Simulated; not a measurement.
**What DFT gives for YbInPd**

```
Pd In Yb
1.0
     3.68643    6.54382   -0.04408
    -3.80484    6.61219    0.02449
    -0.03582   -0.00591    3.97940
Pd In Yb
3 3 3
Direct
  0.31832 0.32164 0.00927
  0.69557 0.72252 0.93818
  0.97020 0.01380 0.64439
  0.21905 0.81335 0.97502
  0.74121 0.00056 0.99889
  0.00726 0.26971 0.05254
  0.53270 0.46777 0.51158
  0.42271 0.99434 0.52084
  0.02537 0.58060 0.56684
```

Method: PBE, with U = 1.42 eV and J = 0.61 eV on Pd d, U = 6.74 eV and J = 0.53 eV on Yb f (all-electron-ortho-atomic projectors), collinear spin; PAW, plane waves to 420 eV, 3×3×5 Γ-centred mesh, fermi-dirac occupations (width 0.1 eV), atoms fixed.

The state carries no moments; the state need not be the lowest.

**Question.** What happens at the Fermi level?

**Answer.** It is a metal, with about 4.4 states/eV a cell as the mean within 0.25 eV of the Fermi level, mostly In p (46 %) and Yb d (30 %).

**Question.** What do density and ELF say about some of the short contacts?

**Answer.** Pd–In at 2.14 Å: least valence density 0.91 e/Å³ and ELF 0.24 there. Pd–Yb at 2.61 Å: least valence density 0.37 e/Å³ and ELF 0.16 there. In–In at 3.02 Å: least valence density 0.22 e/Å³ and ELF 0.31 there. These are pseudo-fields; inside the PAW spheres they differ from the all-electron ones.

**Question.** Is the cell too large or too small?

**Answer.** The pressure is 18.0 GPa (compression positive), so with the atoms held at these fractions the cell would first expand; the forces are large, so a full relaxation may end otherwise. The principal stresses 10.6, 19.0, 24.6 GPa differ, so its shape would change too.

**Question.** Which atom feels the largest force, and which way?

**Answer.** The largest is on Pd3: 11.27 eV/Å, components (-5.37, 1.96, -9.71). It makes 151° with the line to a nearest neighbour, In4 at 2.14 Å, pointing away from it.

Origin: a cell with some sites substituted, so it need not be a known compound. Caveats: the input typed no starting moments; the k mesh is coarse if the cell is a metal; atoms or cell far from equilibrium.

The run behind this (9 atoms in its input) took 69 s of wall time on 2 threads (processor not recorded). The program was a development build.
